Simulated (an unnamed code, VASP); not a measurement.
**Two plane-wave programs on TiTe2**

```
CELL_PARAMETERS angstrom
3.72364 0.00000 0.00000
-1.86182 3.22476 0.00000
0.00000 0.00000 6.23744
ATOMIC_POSITIONS crystal
Ti 0.00000 0.00000 0.00000
Te 0.33333 0.66667 0.27294
Te 0.66667 0.33333 0.72706
```

Alike in both runs: functional BLYP; dispersion D3(BJ); k mesh 8 × 8 × 4; occupations gaussian, width 0.05 eV; no spin polarisation.

The unnamed code relaxed the structure, and its values are those at the end. VASP's run is a single point on that final structure, the one shown.

```csv
,VASP,unnamed code
version,VASP 6.6.1,unnamed code
potentials or method,"VASP PAW PBE potentials, release 64 (Ti_sv, Te)","scalar-relativistic, plane waves, PAW"
plane-wave cutoff (eV),520,420
valence electrons in the cell,24,44
```

```csv
,VASP,unnamed code,unnamed code less VASP
gap on the k mesh at the Fermi level (eV),none,none,-
pressure (GPa),1.1,0.9,-0.23
rms of the force components (eV/Å),0.018,0.001,-0.0167
dispersion energy (meV/atom),-1239.8,-1239.9,-0.15
```

A gap of «none» marks a metal or a gap that the smearing closes. The two sets of potentials don't hold the same shells in valence.

Caveats: the PAW data sets were made with another functional, which shifts forces and pressure a little (VASP); pairwise dispersion overbinds metals, which lowers pressure and volume. Spin-orbit coupling is left out, which matters for the levels of Te.

Time and hardware:

- unnamed code: 6 s of wall time on 4 threads of an Arm Neoverse V1, started by `dft run input.yaml --threads 4 --pin off --max-ram 8192MiB --backend cpu --events-out ev --progress --plain --runs-dir out`.

Each run was timed once on a host shared with other jobs, which can slow it. The unnamed code's time covers its whole relaxation, of 4 steps. The unnamed code was a development build. These times show the scale of the cost.
